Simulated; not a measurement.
A trial structure of CoTe was built thus: close-packed anion layers stacked A, with sites between them filled layer by layer (P-6m2, No. 187) (elements of the layers in order: Te). The dimensions are guesses.

```
Co Te
1.0
     3.72400    0.00000    0.00000
    -1.86200    3.22508    0.00000
     0.00000    0.00000    3.58735
Co Te
1 1
Direct
  0.66667 0.33333 0.50000
  0.00000 0.00000 0.00000
```

The calculation used an electronic-structure code, DFT PBE, scalar-relativistic, plane waves, PAW. Cutoff 420 eV, Gaussian smearing, Γ-centred meshes. Cell and atoms relax first on a coarse mesh and then on a finer one. In between, the cell is made exact in the group found at 0.06 Å. In metals the finer mesh still leaves noise of several meV/atom or more. The steps can't lower the symmetry of their start. Collinear spin, starting moments Co 3.0 μB.

A guess keeps its type if space group and coordination stay and the shape of the cell changes little (axis ratios within about 15 %, angles within 6°); the volume may change.

Question: Does it keep its structure type, or change into something else?

Answer: It keeps its type. The symmetry stays P-6m2 (No. 187). The end has the tungsten carbide type. The volume per atom shrinks by 13.5 %, from 21.5 to 18.6 Å³. The shortest distance goes from 2.80 Å (Co–Te) to 2.65 Å (Co–Te). The ratio c/a of the conventional cell changes by a factor of 0.89. Counting neighbours within 15 % of an atom's shortest distance, the start has Co 6, Te 6 and the end Co 6, Te 6.

The last run used collinear spin, an 18×18×18 mesh for its 2-atom cell and Gaussian smearing of 0.10 eV. Spin–orbit coupling, which can matter for Te, is left out. The magnetic state reached may not be the lowest. Symmetry constrained the relaxation, so the result can be a saddle point.

Wall time of the runs with 2 atoms in the input, where recorded: PBE single point, 11 s; PBE cell relaxation (2 runs), 46 s to 3.7 min each. They ran on one thread of Intel Xeon at 2.7 GHz. Launch command: `dft run input.yaml --threads 1 --pin off --max-ram 2560MiB --backend cpu --events-out ev --progress --plain --runs-dir out`. The times give a sense of scale, and aren't a controlled comparison. The hosts were shared, so the times are rough. The program was a development build.
